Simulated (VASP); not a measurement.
Set up this calculation in VASP 6.6.1, as the native input.

```yaml
Task: relaxation of cell and atoms
Functional: PBE
Potentials_or_basis: VASP PAW PBE potentials, release 64 (Si, W_sv)
Cutoff: 600 eV
k_mesh: 8 × 8 × 8
Occupations: gaussian, width 0.05 eV
Spin: no spin polarisation
Further_INCAR_settings: ALGO = Normal; EDIFF = 1e-07; IBRION = 2; EDIFFG = -0.005; NSW = 60; ISIF = 3
```

The structure of Si2W lies in POSCAR:

```
Si2W
1.0
    0.0000000000      2.8741980800      2.8741980800
    2.8741980800      0.0000000000      2.8741980800
    2.8741980800      2.8741980800      0.0000000000
Si W
2 1
Direct
    0.2500000000      0.2500000000      0.2500000000
    0.7500000000      0.7500000000      0.7500000000
    0.0000000000      0.0000000000      0.0000000000
```

The cell was built by a generator and needn't be a form met in nature.

One way to write it, as run:

INCAR

```
PREC = Accurate
ENCUT = 600
EDIFF = 1E-7
ISMEAR = 0
SIGMA = 0.05
LREAL = False
LASPH = True
NELM = 100
ALGO = Normal
ISIF = 3
LWAVE = False
LCHARG = False
GGA = PE
IBRION = 2
NSW = 60
EDIFFG = -0.005
```

KPOINTS

```
regular mesh
0
Gamma
  8 8 8
```

Potentials or basis: VASP PAW PBE potentials, release 64 (Si, W_sv).

Run with:

```sh
$ cat potpaw_PBE.64/Si/POTCAR potpaw_PBE.64/W_sv/POTCAR > POTCAR
$ mpirun -np 1 vasp_std > vasp.out
```

It gave:

| Property | Result |
| --- | --- |
| Relaxed volume | 16.99 Å³/atom |
| Relaxed cell | a = 4.162 Å, b = 4.162 Å, c = 4.162 Å, α = 60.00°, β = 60.00°, γ = 60.00° |
| Space group after relaxing (to 0.05 Å) | Fm-3m (No. 225) |
| Energy gained by relaxing | 40.5 meV/atom |
| Ionic steps | 4 |
| Pressure after relaxing | 0.0 GPa |
| Band gap on the k mesh | none (metal or under the smearing width) |

Run time: 56 s on 1 thread of Intel(R) Xeon(R) Platinum 8488C (Sapphire Rapids) (shared host), peak memory 0.2 GiB.
